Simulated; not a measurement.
The elements of this relaxed trial crystal are hidden behind letters.

```
lattice vectors (Å)
   5.3640    0.0000    0.0000
   0.0000    5.3640    0.0000
   0.0000    0.0000    5.3640
fractional positions
X 0.5000 0.5000 0.5000
X 0.0000 0.0000 0.0000
Z 0.0000 0.5000 0.5000
Z 0.5000 0.0000 0.5000
Z 0.5000 0.5000 0.0000
```

The calculation used DFT PBE, scalar-relativistic, plane waves, PAW, and for the lanthanide a 4f-in-core norm-conserving potential. Settings of the last relaxation (5-atom cell): 690 eV, 8×8×8 k points, Gaussian smearing of 0.10 eV, no spin polarisation.

| Item | Value |
| --- | --- |
| Space group | Pm-3m (No. 221) |
| Conventional cell | a = 5.364 Å |
| Volume per atom | 30.87 Å³ |
| Density | 5.97 g/cm³ |
| Formation energy | −1.02 eV/atom |
| Gap on the 8×8×8 mesh of the 5-atom cell | 0 eV (the bands overlap slightly) |

Energies are uncorrected and count from the elements' standard states at the same level.

Problem. X is a lanthanide and Z is a p-block element of period 4. Which elements are they?

Solution. X = Tb, Z = Se, so the formula is Tb2Se3. Density times volume gives a mean mass of 5.97 × 30.87/1.6605 = 111.0 u per atom, and this set has 111.0 u. Tb on its first site has 6 Se at 2.68 Å; Tb on its second site has 12 Se at 3.79 Å; around Se lie 2 Tb at 2.68 Å, 4 Tb at 3.79 Å and 8 Se at 3.79 Å. Other sets within the hints have nearly the same mass, so mass alone doesn't settle it; this one was computed.

The zero gap may come from the functional, which often closes small gaps. A structure relaxed within its symmetry needn't be a true minimum. Another cell of Tb2Se3 relaxed alike, in P-3m1, lies 0.75 eV/atom lower, so this cell isn't the stable form at this level.

The lanthanide is trivalent by construction, without f bands, f moments or other valences. The reference runs of the other elements, and any phases without the lanthanide, used 420 eV, which shifts energies against them by under 10 meV/atom. The lanthanide's reference is the lowest of its hcp, dhcp and fcc cells.

Wall time of the runs with 5 atoms in the input, where recorded: PBE single point, 17 s; PBE cell relaxation (3 runs), 79 s to 4.1 min each. They ran on one thread of Intel Xeon at 2.5 GHz (Skylake/Cascade Lake). Launch command: `dft run input.yaml --threads 1 --pin off --max-ram 2560MiB --backend cpu --events-out ev --progress --plain --runs-dir out`. Each time covers all that its run computed. The hosts were shared, so the times are rough. The program was a development build.
